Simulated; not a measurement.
## Structures of NaTe3: which is lowest?

Plane-wave DFT with scalar-relativistic PAW potentials, cutoff 420 eV, Γ-centred meshes chosen by cell and gap, Gaussian smearing with energies taken to zero width. Every cell was relaxed (cell and atoms) in a run of its own, within the symmetry of its start. Functional: PBE.

Relaxed structures (starts from databases or built by putting these elements on another compound's sites):
A. I4/mmm, 4 atoms in the computed cell, a = 4.536 Å, c = 11.376 Å; sites (symmetry × multiplicity) Na 4/mmm × 2, Te -4m2 × 4 + 4/mmm × 2; start: built
B. Pm-3m, 4 atoms in the computed cell, a = 4.880 Å; sites (symmetry × multiplicity) Na m-3m × 1, Te 4/mm.m × 3; start: built

Question: Rank them by energy. Could pressure change the order?

Answer:
| structure | group | E − E(lowest) (meV/atom) | V (Å³/atom) | gap on mesh (eV) |
| --- | --- | --- | --- | --- |
| A | I4/mmm | 0.0 | 29.26 | 0.00 |
| B | Pm-3m | 1.3 | 29.05 | 0.00 |

A and B are level within the 5 meV/atom that separate runs leave open. The two lowest differ in volume by under 3 %, too little for a first-order estimate of what pressure does to that pair (other pairs aren't weighed here). Other structures may lie lower than all of these, and vibrations aren't counted.

Spin-orbit coupling is left out, which matters for the bands of heavy elements.

Timing: of two timed runs behind this (PBE cell relaxation; inputs of 4 atoms), the shorter took 34 s of wall time and the longer 2.5 min, on one thread of Intel Xeon 6975P-C (Granite Rapids) or Intel Xeon Platinum 8488C (Sapphire Rapids). The hosts were shared with other jobs. The program was a development build.
